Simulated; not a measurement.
Cu started in the widest void in zincblende GaP, 65 atoms, charge +1

A calculation with the program (PAW, plane waves); the settings stand in the input.

Input:

```yaml
crystal:
  lattice:
    - [10.876976, 0.000000, 0.000000]
    - [0.000000, 10.876976, 0.000000]
    - [0.000000, 0.000000, 10.876976]
  atoms:
    - { symbol: Ga, position: [0.999623, 0.999512, 0.999651] }
    - { symbol: Ga, position: [0.999196, 0.998919, 0.498730] }
    - { symbol: Ga, position: [0.998754, 0.498418, 0.999323] }
    - { symbol: Ga, position: [0.000217, 0.500066, 0.500541] }
    - { symbol: Ga, position: [0.498521, 0.999071, 0.999434] }
    - { symbol: Ga, position: [0.500698, 0.999449, 0.500494] }
    - { symbol: Ga, position: [0.500458, 0.500009, 0.000136] }
    - { symbol: Ga, position: [0.509744, 0.509674, 0.510772] }
    - { symbol: Ga, position: [0.248872, 0.248862, 0.000173] }
    - { symbol: Ga, position: [0.244727, 0.243720, 0.504727] }
    - { symbol: Ga, position: [0.250808, 0.750644, 0.998837] }
    - { symbol: Ga, position: [0.249387, 0.749117, 0.501009] }
    - { symbol: Ga, position: [0.751138, 0.250534, 0.998820] }
    - { symbol: Ga, position: [0.749718, 0.249028, 0.501118] }
    - { symbol: Ga, position: [0.750181, 0.749994, 0.000549] }
    - { symbol: Ga, position: [0.752872, 0.752147, 0.498905] }
    - { symbol: Ga, position: [0.248723, 0.998630, 0.248975] }
    - { symbol: Ga, position: [0.250842, 0.998612, 0.751160] }
    - { symbol: Ga, position: [0.243524, 0.505187, 0.244054] }
    - { symbol: Ga, position: [0.249285, 0.500119, 0.749983] }
    - { symbol: Ga, position: [0.750683, 0.998580, 0.250992] }
    - { symbol: Ga, position: [0.750002, 0.999737, 0.750453] }
    - { symbol: Ga, position: [0.748975, 0.499970, 0.249835] }
    - { symbol: Ga, position: [0.752317, 0.498683, 0.752819] }
    - { symbol: Ga, position: [0.999633, 0.248377, 0.248975] }
    - { symbol: Ga, position: [0.998915, 0.250529, 0.750877] }
    - { symbol: Ga, position: [0.998383, 0.750615, 0.250876] }
    - { symbol: Ga, position: [0.000448, 0.749867, 0.750192] }
    - { symbol: Ga, position: [0.504754, 0.243446, 0.244468] }
    - { symbol: Ga, position: [0.500804, 0.248777, 0.749502] }
    - { symbol: Ga, position: [0.500763, 0.748677, 0.249403] }
    - { symbol: Ga, position: [0.498816, 0.752305, 0.752613] }
    - { symbol: P, position: [0.124485, 0.123816, 0.124566] }
    - { symbol: P, position: [0.122074, 0.121766, 0.627650] }
    - { symbol: P, position: [0.121460, 0.627793, 0.121662] }
    - { symbol: P, position: [0.124542, 0.624522, 0.625269] }
    - { symbol: P, position: [0.627804, 0.121697, 0.121881] }
    - { symbol: P, position: [0.625027, 0.123863, 0.625098] }
    - { symbol: P, position: [0.625111, 0.624449, 0.124520] }
    - { symbol: P, position: [0.631646, 0.631414, 0.631684] }
    - { symbol: P, position: [0.374376, 0.374375, 0.125259] }
    - { symbol: P, position: [0.375918, 0.375435, 0.624090] }
    - { symbol: P, position: [0.374934, 0.874003, 0.125446] }
    - { symbol: P, position: [0.374825, 0.874554, 0.624685] }
    - { symbol: P, position: [0.874426, 0.374420, 0.125626] }
    - { symbol: P, position: [0.874794, 0.374760, 0.624665] }
    - { symbol: P, position: [0.874834, 0.874836, 0.124940] }
    - { symbol: P, position: [0.875815, 0.875474, 0.625771] }
    - { symbol: P, position: [0.374532, 0.123807, 0.374315] }
    - { symbol: P, position: [0.374710, 0.125107, 0.874861] }
    - { symbol: P, position: [0.375851, 0.623230, 0.376126] }
    - { symbol: P, position: [0.374877, 0.623999, 0.874895] }
    - { symbol: P, position: [0.874446, 0.124982, 0.375001] }
    - { symbol: P, position: [0.874952, 0.124433, 0.874845] }
    - { symbol: P, position: [0.874705, 0.623789, 0.374896] }
    - { symbol: P, position: [0.875633, 0.625452, 0.875869] }
    - { symbol: P, position: [0.124871, 0.374074, 0.374404] }
    - { symbol: P, position: [0.125080, 0.374484, 0.874940] }
    - { symbol: P, position: [0.125076, 0.873855, 0.375067] }
    - { symbol: P, position: [0.124792, 0.874638, 0.874990] }
    - { symbol: P, position: [0.623305, 0.375260, 0.376418] }
    - { symbol: P, position: [0.624399, 0.374391, 0.874875] }
    - { symbol: P, position: [0.624498, 0.874142, 0.374852] }
    - { symbol: P, position: [0.625457, 0.875407, 0.876093] }
    - { symbol: Cu, position: [0.380657, 0.381799, 0.380201] }
  symmetry: { detect: false }
kpoints:
  mp_grid: { grid: [1, 1, 1], shift: [0.25, 0.25, 0.25] }
hamiltonian:
  xc: pbesol
total_charge: 1
scf:
  occupations: { method: fermi_dirac, width: 0.01 }
neb:
  images: 5
  f_tol: 0.06
  max_iterations: 90
  relax_end_points: true
  final_atoms:
    - { symbol: Ga, position: [0.999623, 0.999512, 0.999651] }
    - { symbol: Ga, position: [0.999196, 0.998919, 0.498730] }
    - { symbol: Ga, position: [0.998754, 0.498418, 0.999323] }
    - { symbol: Ga, position: [0.000217, 0.500066, 0.500541] }
    - { symbol: Ga, position: [0.498521, 0.999071, 0.999434] }
    - { symbol: Ga, position: [0.500698, 0.999449, 0.500494] }
    - { symbol: Ga, position: [0.500458, 0.500009, 0.000136] }
    - { symbol: Ga, position: [0.509744, 0.509674, 0.510772] }
    - { symbol: Ga, position: [0.248872, 0.248862, 0.000173] }
    - { symbol: Ga, position: [0.244727, 0.243720, 0.504727] }
    - { symbol: Ga, position: [0.250808, 0.750644, 0.998837] }
    - { symbol: Ga, position: [0.249387, 0.749117, 0.501009] }
    - { symbol: Ga, position: [0.751138, 0.250534, 0.998820] }
    - { symbol: Ga, position: [0.749718, 0.249028, 0.501118] }
    - { symbol: Ga, position: [0.750181, 0.749994, 0.000549] }
    - { symbol: Ga, position: [0.752872, 0.752147, 0.498905] }
    - { symbol: Ga, position: [0.248723, 0.998630, 0.248975] }
    - { symbol: Ga, position: [0.250842, 0.998612, 0.751160] }
    - { symbol: Ga, position: [0.243524, 0.505187, 0.244054] }
    - { symbol: Ga, position: [0.249285, 0.500119, 0.749983] }
    - { symbol: Ga, position: [0.750683, 0.998580, 0.250992] }
    - { symbol: Ga, position: [0.750002, 0.999737, 0.750453] }
    - { symbol: Ga, position: [0.748975, 0.499970, 0.249835] }
    - { symbol: Ga, position: [0.752317, 0.498683, 0.752819] }
    - { symbol: Ga, position: [0.999633, 0.248377, 0.248975] }
    - { symbol: Ga, position: [0.998915, 0.250529, 0.750877] }
    - { symbol: Ga, position: [0.998383, 0.750615, 0.250876] }
    - { symbol: Ga, position: [0.000448, 0.749867, 0.750192] }
    - { symbol: Ga, position: [0.504754, 0.243446, 0.244468] }
    - { symbol: Ga, position: [0.500804, 0.248777, 0.749502] }
    - { symbol: Ga, position: [0.500763, 0.748677, 0.249403] }
    - { symbol: Ga, position: [0.498816, 0.752305, 0.752613] }
    - { symbol: P, position: [0.124485, 0.123816, 0.124566] }
    - { symbol: P, position: [0.122074, 0.121766, 0.627650] }
    - { symbol: P, position: [0.121460, 0.627793, 0.121662] }
    - { symbol: P, position: [0.124542, 0.624522, 0.625269] }
    - { symbol: P, position: [0.627804, 0.121697, 0.121881] }
    - { symbol: P, position: [0.625027, 0.123863, 0.625098] }
    - { symbol: P, position: [0.625111, 0.624449, 0.124520] }
    - { symbol: P, position: [0.631646, 0.631414, 0.631684] }
    - { symbol: P, position: [0.374376, 0.374375, 0.125259] }
    - { symbol: P, position: [0.375918, 0.375435, 0.624090] }
    - { symbol: P, position: [0.374934, 0.874003, 0.125446] }
    - { symbol: P, position: [0.374825, 0.874554, 0.624685] }
    - { symbol: P, position: [0.874426, 0.374420, 0.125626] }
    - { symbol: P, position: [0.874794, 0.374760, 0.624665] }
    - { symbol: P, position: [0.874834, 0.874836, 0.124940] }
    - { symbol: P, position: [0.875815, 0.875474, 0.625771] }
    - { symbol: P, position: [0.374532, 0.123807, 0.374315] }
    - { symbol: P, position: [0.374710, 0.125107, 0.874861] }
    - { symbol: P, position: [0.375851, 0.623230, 0.376126] }
    - { symbol: P, position: [0.374877, 0.623999, 0.874895] }
    - { symbol: P, position: [0.874446, 0.124982, 0.375001] }
    - { symbol: P, position: [0.874952, 0.124433, 0.874845] }
    - { symbol: P, position: [0.874705, 0.623789, 0.374896] }
    - { symbol: P, position: [0.875633, 0.625452, 0.875869] }
    - { symbol: P, position: [0.124871, 0.374074, 0.374404] }
    - { symbol: P, position: [0.125080, 0.374484, 0.874940] }
    - { symbol: P, position: [0.125076, 0.873855, 0.375067] }
    - { symbol: P, position: [0.124792, 0.874638, 0.874990] }
    - { symbol: P, position: [0.623305, 0.375260, 0.376418] }
    - { symbol: P, position: [0.624399, 0.374391, 0.874875] }
    - { symbol: P, position: [0.624498, 0.874142, 0.374852] }
    - { symbol: P, position: [0.625457, 0.875407, 0.876093] }
    - { symbol: Cu, position: [0.505657, 0.506799, 0.255201] }
```

Started with:

```sh
dft run in.yaml --threads 8 --pin off --max-ram 118750MiB --runs-dir r --events-out ev --progress --plain --backend cuda --devices 0, --max-vram 170GiB
```

The output:

```
2    -0.00130071     0.00071018
  atom  36  P     -0.00134023     0.00019992     0.00251934
  atom  37  P     -0.00149310    -0.00148098     0.00036334
  atom  38  P      0.00021688    -0.00111121     0.00268184
  atom  39  P     -0.00099128    -0.00087229    -0.00056404
  atom  40  P     -0.00176250    -0.00114262     0.00028348
  atom  41  P      0.00004085    -0.00052014    -0.00252236
  atom  42  P      0.00215567     0.00227653     0.00068994
  atom  43  P      0.00129580     0.00192744     0.00196427
  atom  44  P      0.00010576    -0.00005445     0.00010733
  atom  45  P      0.00255881     0.00113169     0.00148701
  atom  46  P      0.00004129    -0.00063309     0.00027239
  atom  47  P      0.00002057     0.00050828    -0.00100374
  atom  48  P     -0.00188018    -0.00238978    -0.00073994
  atom  49  P      0.00177166    -0.00171610    -0.00293720
  atom  50  P     -0.00079292    -0.00119226    -0.00098145
  atom  51  P     -0.00117648     0.00394108     0.00151971
  atom  52  P      0.00121386    -0.00208281    -0.00199685
  atom  53  P      0.00188349    -0.00070820     0.00030487
  atom  54  P     -0.00400004     0.00113275     0.00340722
  atom  55  P      0.00252570    -0.00231632    -0.00099688
  atom  56  P      0.00147634    -0.00116363     0.00049705
  atom  57  P     -0.00224944     0.00152564    -0.00280516
  atom  58  P     -0.00157844    -0.00113820    -0.00039314
  atom  59  P     -0.00074223     0.00136770    -0.00021399
  atom  60  P      0.00107208    -0.00419539     0.00314573
  atom  61  P      0.00355950    -0.00129746     0.00114449
  atom  62  P     -0.00224947     0.00098506    -0.00207391
  atom  63  P     -0.00277559     0.00211924    -0.00095364
  atom  64  P     -0.00118918     0.00134521     0.00099560
  atom  65  Cu     0.00210020     0.00190472    -0.00214476
  max |Σ_I F_I| component: 6.78e-7 eV/Å
End of that report.
Error: Image 6 of the NEB, an end point, was to be relaxed (`neb.relax_end_points`), and it is not shown to lie in another minimum than the other end point. Relax both end points, each by itself: where they come to one geometry there is no path between them; else run the band between what they come to
```

No converged result was reached.

The PBEsol path search behind this (65 atoms in its input) lasted 19 s of wall time on one NVIDIA GB200 GPU, with 8 threads of Arm Neoverse V2. The host was shared with other jobs. The program was a development build.
